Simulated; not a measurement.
Trial structure of ZnCd3S4, not yet relaxed:

Space group P3m1 (No. 156). a = 3.998 Å, b = 3.998 Å, c = 13.081 Å, α = 90.00°, β = 90.00°, γ = 120.00°
```tsv
atom	site	symmetry	x	y	z
Zn	1b	3m.	0.3333	0.6667	0.5000
Cd	1b	3m.	0.3333	0.6667	0.0000
Cd	1c	3m.	0.6667	0.3333	0.2500
Cd	1c	3m.	0.6667	0.3333	0.7500
S	1b	3m.	0.3333	0.6667	0.1925
S	1b	3m.	0.3333	0.6667	0.6925
S	1c	3m.	0.6667	0.3333	0.4425
S	1c	3m.	0.6667	0.3333	0.9425
```

The calculation used DFT PBE, scalar-relativistic, plane waves, PAW. Plane waves to 420 eV, a k mesh through Γ of 6×6×2 on the computed 8-atom cell and Gaussian smearing (0.10 eV); no spin polarisation.

Energies over the elements count from the elements' standard structures at the same level, with no fitted energy shifts.

Question: How far from equilibrium is it?

Answer: The pressure is 6.3 GPa (the mean over three directions, positive in compression), the largest force is 1.45 eV/Å, and the energy is −0.61 eV/atom against the elements. The shortest distance is 2.43 Å.

Question: How much does it gain on relaxing, and where does it end?

Answer: Relaxing gains about 0.07 eV/atom in 9 ionic steps and ends at −0.676 eV/atom on the finer mesh. The symmetry stays P3m1 (No. 156). The volume per atom grows by 8.4 %, from 22.6 to 24.5 Å³. The shortest distance goes from 2.43 Å (Cd–S and Zn–S) to 2.36 Å (Zn–S). Conventional cell: a = 4.100 Å, c = 13.484 Å. Zn has 4 S at 2.36–2.46 Å; Cd on its first site has 4 S at 2.54–2.56 Å; around S on its first site lie 4 Cd at 2.54–2.56 Å; 5 more sites not described.

The last run used a 12×12×2 mesh (in the run's order of axes) for its 8-atom cell and Gaussian smearing of 0.02 eV. The reference form of S is held partly by dispersion forces, which this level lacks. The relaxation can't lower the symmetry of the start. A structure relaxed within its symmetry needn't be a true minimum.

Wall time of the runs with 8 atoms in the input, where recorded: PBE single point, 14 s; PBE cell relaxation (2 runs), 85 s to 2.6 min each. They ran on one thread of Intel Xeon Platinum 8259CL (Skylake/Cascade Lake). Launch command: `dft run input.yaml --threads 1 --pin off --max-ram 2560MiB --backend cpu --events-out ev --progress --plain --runs-dir out`. The times give a sense of scale, and aren't a controlled comparison. The hosts were shared, and the program was a development build.
